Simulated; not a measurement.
## Phonons of TeO2 in the CdI2-type structure

Level of theory: DFT, PBEsol, scalar-relativistic, no spin polarisation; plane waves to 420 eV with PAW datasets, Gaussian smearing of 0.15 eV; PAW files: the program's generated set soft_2.

```
Te O
1.0
     3.43561    0.00000    0.00000
    -1.71781    2.97533    0.00000
     0.00000    0.00000    4.95625
Te O
1 2
Cartesian
  0.0000 0.0000 0.0000
  0.0000 1.9836 0.9896
  1.7178 0.9918 3.9667
```

The start was a prototype's sites filled with these elements. The Crystallography Open Database lists the compound in space groups Pbca, P41212, so this is a trial structure.

Force constants come from finite displacements in a 3×3×2 supercell (the unit cell's 12×12×8 k-mesh, folded to it); the long-range dipole term is not included. Points in reciprocal vectors of this cell: Γ = (0.000, 0.000, 0.000), M = (0.500, 0.000, 0.000), K = (0.333, 0.333, 0.000), A = (0.000, 0.000, 0.500), L = (0.500, 0.000, 0.500), H = (0.333, 0.333, 0.500).

Frequencies at the named points (cm⁻¹, imaginary ones negative):
```tsv
point	ω (cm⁻¹)
Γ	-226 -226 0 0 0 313 358 420 420
M	-425 -324 76 111 223 276 304 360 484
K	-476 -151 -151 70 199 199 313 313 354
A	-220 -220 10 10 13 313 354 418 418
L	-423 -324 79 110 228 282 303 341 479
H	-473 -134 -134 82 201 201 308 308 351
```

(1) Is the structure dynamically stable along this path, and where does the spectrum end?

Answer:

(1) No: a branch is imaginary, down to 476i cm⁻¹ at K. The highest frequency is 484 cm⁻¹, at M. Points that don't fit the supercell are interpolated.

The crystal is a metal or nearly so; low and unstable modes depend on mesh and smearing.

It ran for 15 min on 4 threads of Arm Neoverse V1 (shared host), peak memory 6.8 GiB.

Scalar-relativistic only: spin–orbit splittings of the heavy atoms' levels are missing. Compounds of this kind are often insulators, so the metal found may come from the functional, which lacks a U or exact exchange, or from the structure.
